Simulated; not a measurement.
Method: DFT PBE, scalar-relativistic, plane waves, PAW. All cells share a 420 eV cutoff and Γ-centred k meshes spaced about 0.3 Å⁻¹ or finer (0.25 for metals, 2π included). No spin polarisation.

Temperature and zero-point effects are left out.

Compare these two cells of Ga₂S, each relaxed at this level.

A.

Space group C222 (No. 21). a = 4.389 Å, b = 6.026 Å, c = 4.762 Å, α = 90.00°, β = 90.00°, γ = 90.00°
```tsv
atom	site	symmetry	x	y	z
Ga	4k	..2	0.2500	0.2500	0.3522
S	2a	222	0.0000	0.0000	0.0000
```

B.

Space group Cmme (No. 67). a = 6.855 Å, b = 8.559 Å, c = 4.877 Å, α = 90.00°, β = 90.00°, γ = 90.00°
```csv
atom,site,symmetry,x,y,z
Ga,8m,m..,0.5000,0.8967,0.6858
S,4a,222,0.2500,0.0000,0.0000
```

**Question.** Which is lower in energy, and by how much?

**Answer.** B is lower, by 67 meV/atom. A has space group C222 (No. 21), 21.0 Å³/atom and no gap on its mesh; B has space group Cmme (No. 67), 23.8 Å³/atom and no gap. The lower one is the more open, so pressure narrows the difference. In A, Ga has 2 S at 2.51 Å and 2 Ga at 2.61 Å; S has 4 Ga at 2.51 Å. In B, Ga has 2 S at 2.46 Å and 2 Ga at 2.51–2.53 Å; S has 4 Ga at 2.46 Å. Both come from trial cells of a structure search.

With atoms moved at random, A and B came back.

Wall-clock times, where recorded: PBE cell relaxation (2 runs, 3 to 6 atoms), 68 s to 2 min each on one thread; PBE phonon run, 2 min on 3 threads. They ran on Intel Xeon 6975P-C (Granite Rapids). Each time covers all that its run computed. The hosts were shared, and the program was a development build.
